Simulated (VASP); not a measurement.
BeZn2Se3:

```xyz
6
Lattice="3.9914 0.0000 0.0000 -1.9957 3.4566 0.0000 0.0000 0.0000 9.7058" Properties=species:S:1:pos:R:3 pbc="T T T"
Be    0.0000    2.3044    6.4386
Zn    0.0000    0.0000    9.6585
Zn    1.9957    1.1522    3.3262
Se    0.0000    0.0000    2.4182
Se    1.9957    1.1522    5.8191
Se    0.0000    2.3044    8.7360
```

The cell was built by a generator and needn't be a form met in nature.

```yaml
Program: VASP 6.6.1
Task: relaxation of cell and atoms
Functional: PBE
Potentials_or_basis: VASP PAW PBE potentials, release 64 (Be, Zn, Se)
Cutoff: 520 eV
k_mesh: 4 × 4 × 2
Occupations: gaussian, width 0.15 eV
Spin: no spin polarisation
```

At the start: pressure -2.2 GPa; volume 22.32 Å³/atom.

Problem. Where does the relaxation end?

Solution. Over 8 steps the energy falls by 6.6 meV/atom and the volume is 21.57 Å³/atom (-3.3 %); space group P3m1 (No. 156, to 0.05 Å).

Step by step:
| step | energy change (eV) | largest force (eV/Å) | pressure (GPa) | volume (Å³) |
| --- | --- | --- | --- | --- |
| 1 | 0.0000 | 0.3911 | -2.18 | 133.91 |
| 2 | -0.0340 | 0.1567 | 0.88 | 128.11 |
| 3 | -0.0357 | 0.2155 | -0.10 | 129.33 |
| 4 | -0.0357 | 0.1971 | 0.53 | 129.01 |
| 5 | -0.0358 | 0.2093 | 0.13 | 129.20 |
| 6 | -0.0357 | 0.2026 | 0.11 | 129.11 |
| 7 | -0.0383 | 0.1143 | -0.21 | 129.28 |
| 8 | -0.0393 | 0.0761 | -0.26 | 129.43 |

Final structure:
```cif
data_structure
_symmetry_space_group_name_H-M 'P 1'
_symmetry_Int_Tables_number 1
_cell_length_a 3.9404
_cell_length_b 3.9404
_cell_length_c 9.6254
_cell_angle_alpha 90.000
_cell_angle_beta 90.000
_cell_angle_gamma 120.000
_cell_volume 129.43
loop_
_atom_site_label
_atom_site_type_symbol
_atom_site_fract_x
_atom_site_fract_y
_atom_site_fract_z
_atom_site_occupancy
Be1 Be 0.33333 0.66667 0.66691 1
Zn1 Zn 0.00000 0.00000 0.99338 1
Zn2 Zn 0.66667 0.33333 0.34250 1
Se1 Se 0.00000 0.00000 0.24941 1
Se2 Se 0.66667 0.33333 0.59920 1
Se3 Se 0.33333 0.66667 0.89861 1
```

Caveat: the k mesh is coarse (spacing up to 0.45 Å⁻¹), so the values aren't converged.

Timing: the PBE cell relaxation behind this (6 atoms in its input) took 60 s (wall time) on one MPI rank of Intel Xeon Platinum 8488C (Sapphire Rapids). Command: `mpirun -np 1 vasp_std > vasp.out`. The host was shared with other jobs.
